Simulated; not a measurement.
An input (plane waves, PAW) for YCu in the CsCl-type structure that has something wrong with it:

```yaml
crystal:
  lattice:
    - [3.46625452, 0.0, 0.0]
    - [0.0, 3.46625452, 0.0]
    - [0.0, 0.0, 3.46625452]
  atoms:
    - { symbol: "Y", position: [0.0, 0.0, 0.0] }
    - { symbol: Cu, position: [0.5, 0.5, 0.5] }
basis:
  ecutwfc: 500
  ecutrho_ratio: 4
kpoints:
  mp_grid: { grid: [10, 10, 10] }
hamiltonian:
  xc: scan0x
scf:
  occupations: { method: gaussian, width: 0.05 }
  max_iter: 60
output:
  forces: true
  stress: true
```

Launched as:
```sh
dft run input.yaml --threads 2 --pin off --max-ram 2662MiB --backend cpu --events-out ev --progress --plain --runs-dir out
```

**Question.** What is wrong with it?

**Answer.** An unknown functional. Against the sound input: hamiltonian.xc: "r2scan" → "scan0x" (the cap on iterations is only a precaution).

What the program printed:

```
Error: YAML parse error: error: line 15 column 7: hamiltonian.xc: unknown variant `scan0x`, expected one of `lda`, `lda-pw`, `pw92`, `pbe`, `pbesol`, `rpbe`, `revpbe`, `blyp`, `pbe0`, `revpbe0`, `b3lyp`, `b3lyp5`, `hse06`, `wpbeh`, `hiss`, `lc_wpbe`, `cam_b3lyp`, `hf`, `r2scan`, `r2scanh`, `r2scan0`, `r2scan50`
  --> <input>:15:7
   |
```

The input was refused before any iteration. Cost: 0.03 s on 2 threads of Arm Neoverse V1, with other jobs on the host, peak memory 0.021 GiB. The run before the change (r²SCAN, 500 eV, 10×10×10 mesh) gave:

```tsv
run	P (GPa)	gap on the mesh (eV)	cell moment (μB)	largest force component (eV/Å)
sound	0.0	metal	–	0.000
```

The start was a prototype's sites filled with these elements, not a measured cell.
